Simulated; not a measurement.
## KYO2 (ordering on rocksalt): G0W0 against its settings

An ordered 4-atom cell of KYO2 on the rocksalt lattice (R-3m), relaxed with r2SCAN; one-shot G0W0 without spin-orbit coupling. Values at 0 K without nuclear motion; spin polarisation is off, and the phase may be a hypothetical one.

```xyz
4
Lattice="1.7282 0.9978 6.1939 -1.7282 0.9978 6.1939 0.0000 -1.9955 6.1939" Properties=species:S:1:pos:R:3 pbc="T T T"
K     1.7282    0.9978    6.1939
Y     0.0000    0.0000    9.2908
O     0.0000    0.0000    4.2505
O     0.0000    0.0000   14.3310
```

Gaps are read over the mesh points alone. G0W0 here is at a finite number of bands, screening cutoff and k mesh, not at the basis limit.
```
 start       potentials      frequency model   mesh  empty bands  screening cutoff (eV)  Kohn-Sham gap (eV)  G0W0 gap (eV)        rough cost
   PBE              PAW  contour deformation  4×4×4          104                     80                4.05           5.63   40 core-seconds
   PBE              PAW  contour deformation  4×4×4          241                    140                4.05           5.84  120 core-seconds
   PBE              PAW  contour deformation  4×4×4          442                    210                4.05           5.95    6 core-minutes
 HSE06              PAW  contour deformation  4×4×4          241                    140                5.62           6.57    4 core-minutes
   LDA              PAW  contour deformation  4×4×4          241                    140                3.88           5.89  2.1 core-minutes
r2SCAN              PAW  contour deformation  4×4×4          241                    140                4.55           6.12  2.5 core-minutes
   PBE              PAW     Godby-Needs pole  4×4×4          241                    140                4.05           5.81  2.9 core-minutes
   PBE              PAW  contour deformation  6×6×6          104                     80                4.06           5.63    6 core-minutes
   PBE  norm-conserving  contour deformation  4×4×4          241                    140                4.05           5.85    8 core-minutes
```

The quasiparticle gap on this mesh is 5.95 eV (direct at Γ), against 4.05 eV from PBE: +1.90 eV. Renormalisation factors Z lie between 0.74 and 0.83.

Raising bands and cutoff together moves the gap by +0.21 eV (80 to 140 eV), then +0.11 eV (140 to 210 eV); the last step is still large, so the basis limit isn't reached. Starting from HSE06 (5.62 eV against PBE's 4.05 eV) gives 6.57 eV, +0.73 eV from G0W0@PBE at the same screening cutoff. Starting from LDA (3.88 eV against PBE's 4.05 eV) gives 5.89 eV, +0.05 eV from G0W0@PBE at the same screening cutoff. Starting from r2SCAN (4.55 eV against PBE's 4.05 eV) gives 6.12 eV, +0.28 eV from G0W0@PBE at the same screening cutoff. The Godby-Needs plasmon pole differs from contour deformation by -0.03 eV. A 6×6×6 mesh in place of 4×4×4 changes the opening over PBE by 0.00 eV (the gap on the mesh by 0.00 eV). Norm-conserving potentials (wave cutoff 1240 eV against 420 eV) shift the quasiparticle gap by +0.01 eV and the PBE gap by 0.00 eV. r2SCAN runs take a wave cutoff of 500 eV.

Hardware used for the timed runs behind this: 2 threads of Intel Xeon 6975P-C (Granite Rapids). The hosts were shared, and the program was a development build.
